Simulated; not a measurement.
**La3InN (antiperovskite): equation of state**

An exercise on one series of results from a longer session: the logs are not shown, and one member is left open.

Computed with an electronic-structure code (DFT PBE, scalar-relativistic, plane waves, PAW, unless a step's input says otherwise).

2 further runs of the same task are left out: 2 that didn't finish.

## Starting point

The structure is cubic, space group Pm-3m (No. 221). The conventional cell has a = 5.142 Å, b = 5.142 Å, c = 5.142 Å, α = 90.00°, β = 90.00°, γ = 90.00°. Around La (site symmetry 4/mmm) lie 2 N at 2.57 Å. Around In (site symmetry m-3m) lie 12 La at 3.64 Å. N (site symmetry m-3m) is surrounded by 6 La at 2.57 Å.

Coordinates:

```cif
data_structure
_symmetry_space_group_name_H-M 'P 1'
_symmetry_Int_Tables_number 1
_cell_length_a 5.1420
_cell_length_b 5.1420
_cell_length_c 5.1420
_cell_angle_alpha 90.000
_cell_angle_beta 90.000
_cell_angle_gamma 90.000
_cell_volume 135.95
loop_
_atom_site_label
_atom_site_type_symbol
_atom_site_fract_x
_atom_site_fract_y
_atom_site_fract_z
_atom_site_occupancy
La1 La 0.00000 0.50000 0.50000 1
La2 La 0.50000 0.00000 0.50000 1
La3 La 0.50000 0.50000 0.00000 1
In1 In 0.00000 0.00000 0.00000 1
N1 N 0.50000 0.50000 0.50000 1
```

An earlier run at PBE left this cell at 27.191 Å³/atom and 0.00 GPa (6×6×6 mesh).

Volume factors to run: 0.980, 1.020, 0.960, 1.040, 1.070, 1.100, 0.945.

The first run:

The input, input.yaml:

```yaml
crystal:
  lattice:
    - [5.1074580346, 0.0, 0.0]
    - [0.0, 5.1074580346, 0.0]
    - [0.0, 0.0, 5.1074580346]
  atoms:
    - { symbol: La, position: [0.0, 0.5, 0.5] }
    - { symbol: La, position: [0.5, 0.0, 0.5] }
    - { symbol: La, position: [0.5, 0.5, 0.0] }
    - { symbol: In, position: [0.0, 0.0, 0.0] }
    - { symbol: "N", position: [0.5, 0.5, 0.5] }
basis:
  ecutwfc: 420
  ecutrho_ratio: 4
kpoints:
  mp_grid: { grid: [6, 6, 6] }
hamiltonian:
  xc: pbe
scf:
  occupations: { method: gaussian, width: 0.05 }
output:
  forces: true
  stress: true
  eigenvalues: true
```

Run with:

```sh
$ dft run input.yaml --threads 4 --pin off --max-ram 8192MiB --backend cpu --events-out ev --progress --plain --runs-dir out
```

Steps of the session up to this table: Scaling the volume by 0.980; At 1.020 of the relaxed volume; Scaling the volume by 0.960; Scaling the volume by 1.040; At 1.070 of the relaxed volume; At 1.100 of the relaxed volume; At 0.945 of the relaxed volume.

One table of the session follows, with a row left open; its other results are not shown here.

It belongs to the step «Energy and pressure against volume». 

| volume (Å³/atom) | energy (meV/atom) | pressure (GPa) |
| --- | --- | --- |
| 25.695 | 18.23 | 4.06 |
| 26.103 | 9.46 | 2.84 |
| 26.647 | 2.34 | 1.35 |
| 27.191 | 0.00 | 0.00 |
| 27.734 | ? | ? |
| 28.278 | 8.14 | -2.37 |
| 29.094 | 24.13 | -3.88 |
| 29.910 | 47.29 | -5.18 |

**Question.** Estimate the row for volume (Å³/atom) = 27.734.

Worked estimate for «energy (meV/atom)». A straight line through the neighbours (27.191, 0.00) and (28.278, 8.14) gives 0.00 + (8.14 − 0.00) × (27.734 − 27.191) / (28.278 − 27.191) = 4.07; a parabola fitted to 4 rows on both sides gives 2.12.

As computed: energy (meV/atom): 2.04; pressure (GPa): -1.24. In «energy (meV/atom)» the line misses by +2.03 and the parabola by +0.08.

Cost: 8 of the runs behind this (PBE single point; inputs of 5 atoms) needed 2.3 to 18 s of wall time each (median 2.5 s), on 4 threads of Intel Xeon Platinum 8259CL (Skylake/Cascade Lake). The hosts were shared, and the program was a development build.
